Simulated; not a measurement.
Method: DFT PBE, scalar-relativistic, plane waves, PAW. Settings: cutoff 420 eV, Γ-centred meshes spaced at most about 0.3 Å⁻¹ (2π included), Gaussian smearing. No spin polarisation.

Each guess is relaxed in cell and atoms at zero pressure, on a coarse mesh first where it starts far from rest and then on a converged one. The steps can't lower the symmetry of the start, but it can rise. Energies are static (0 K, no zero-point motion).

Two unrelaxed guesses for Mg₂CdTe₃:

A.

```yaml
crystal:
  lattice:
    - [4.23999, 0.00000, 0.00000]
    - [-2.11999, 3.67194, 0.00000]
    - [0.00000, 0.00000, 10.38581]
  atoms:
    - { symbol: Mg, position: [0.00000, 0.00000, 0.00000] }
    - { symbol: Mg, position: [0.33333, 0.66667, 0.66667] }
    - { symbol: Cd, position: [0.66667, 0.33333, 0.33333] }
    - { symbol: Te, position: [0.66667, 0.33333, 0.08333] }
    - { symbol: Te, position: [0.33333, 0.66667, 0.41667] }
    - { symbol: Te, position: [0.00000, 0.00000, 0.75000] }
```

B.

```yaml
crystal:
  lattice:
    - [7.35093, 0.00000, 0.00000]
    - [-3.67547, 6.36609, 0.00000]
    - [0.00000, 0.00000, 6.91058]
  atoms:
    - { symbol: Mg, position: [0.00000, 0.00000, 0.50000] }
    - { symbol: Mg, position: [0.00000, 0.00000, 0.00000] }
    - { symbol: Mg, position: [0.66667, 0.33333, 0.00000] }
    - { symbol: Mg, position: [0.33333, 0.66667, 0.00000] }
    - { symbol: Cd, position: [0.66667, 0.33333, 0.50000] }
    - { symbol: Cd, position: [0.33333, 0.66667, 0.50000] }
    - { symbol: Te, position: [0.00000, 0.33333, 0.25000] }
    - { symbol: Te, position: [0.66667, 0.66667, 0.25000] }
    - { symbol: Te, position: [0.33333, 0.00000, 0.25000] }
    - { symbol: Te, position: [0.33333, 0.33333, 0.75000] }
    - { symbol: Te, position: [0.00000, 0.66667, 0.75000] }
    - { symbol: Te, position: [0.66667, 0.00000, 0.75000] }
```

Question: Which guess leads to the lower structure, and by how much?

Answer: A ends lower, by 107 meV/atom. A: P3m1 at 26.9 Å³/atom → P3m1 at 35.1 Å³/atom; B: P-31m at 26.9 Å³/atom → P-31m at 27.6 Å³/atom. Counting Te atoms around Cd and Mg (those within 1.25 times the shortest such distance or 1.15 times the sum of covalent radii, 1.27 where that leaves under three), the end of A has Mg 4, Cd 4 and the end of B has Mg 6, Cd 6. End of A. Conventional cell: a = 4.633 Å, c = 11.316 Å. Around Mg on its first site lie 4 Te at 2.82 Å; Cd is surrounded by 4 Te at 2.85–2.86 Å; Te on its first site has 3 Mg at 2.82 Å and 1 Cd at 2.86 Å; 3 more sites not described. End of B. Conventional cell: a = 7.420 Å, c = 6.935 Å. Mg on a site of symmetry -3m has 6 Te at 3.02 Å and 2 Mg at 3.47 Å; Cd is surrounded by 6 Te at 3.05 Å and 2 Mg at 3.47 Å; Te has 4 Mg at 2.98–3.02 Å and 2 Cd at 3.05 Å; 2 more sites not described.

Cells without such a test can be saddle points. Shaken at random and relaxed again, the end of A came back. These runs have no spin–orbit coupling, which can matter for Te.
